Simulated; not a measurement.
TiSe:

```
Ti Se
1.0
     0.00000    3.10300    3.10300
     3.10300    0.00000    3.10300
     3.10300    3.10300    0.00000
Ti Se
1 1
Direct
  0.00000 0.00000 0.00000
  0.25000 0.25000 0.25000
```

The cell comes from a database or a generator and needn't be the stable form of this composition.

| Quantity | Value |
| --- | --- |
| Program | unnamed code |
| Task | relaxation of cell and atoms |
| Functional | B3LYP |
| Potentials or basis | built-in PAW |
| Cutoff | 420 eV (not typed: the program's choice for these potentials) |
| k mesh | 4 × 4 × 4 |
| Occupations | fermi-dirac, width 0.05 eV |
| Spin | no spin polarisation |

At the start: volume 29.88 Å³/atom.

Where does the relaxation end?

It ends after 6 steps and the volume is 24.34 Å³/atom (-18.5 %); space group F-43m (No. 216, to 0.05 Å).

Step by step:
```tsv
step	energy change (eV)	largest force (eV/Å)	volume (Å³)
1	0.0000	0.0000	59.76
2	-0.3661	0.0000	51.44
3	-0.3918	0.0000	47.48
4	-0.3987	0.0000	48.73
5	-0.3987	0.0000	48.68
6	-0.3972	0.0000	48.68
```

Final structure:
```
CELL_PARAMETERS angstrom
0.00000 2.89815 2.89815
2.89815 0.00000 2.89815
2.89815 2.89815 0.00000
ATOMIC_POSITIONS crystal
Ti 0.00000 0.00000 0.00000
Se 0.25000 0.25000 0.25000
```

Caveat: the k mesh is coarse (spacing up to 0.44 Å⁻¹), so the values aren't converged, least of all with exact exchange; the volume moved by over 15 %; the plane-wave basis is chosen anew once the cell has moved, so the energies of steps on either side of that aren't comparable; the PAW data sets come from PBE, with cores solved anew for the run's functional, which leaves a small shift of forces and pressure.

The B3LYP cell relaxation behind this (2 atoms in its input) needed 80 s on 2 threads of Arm Neoverse V1, with a peak memory of 0.87 GiB. The command was `dft run input.yaml --threads 2 --pin off --max-ram 5632MiB --backend cpu --events-out ev --progress --plain --runs-dir out`. The host was shared, and the program was a development build.
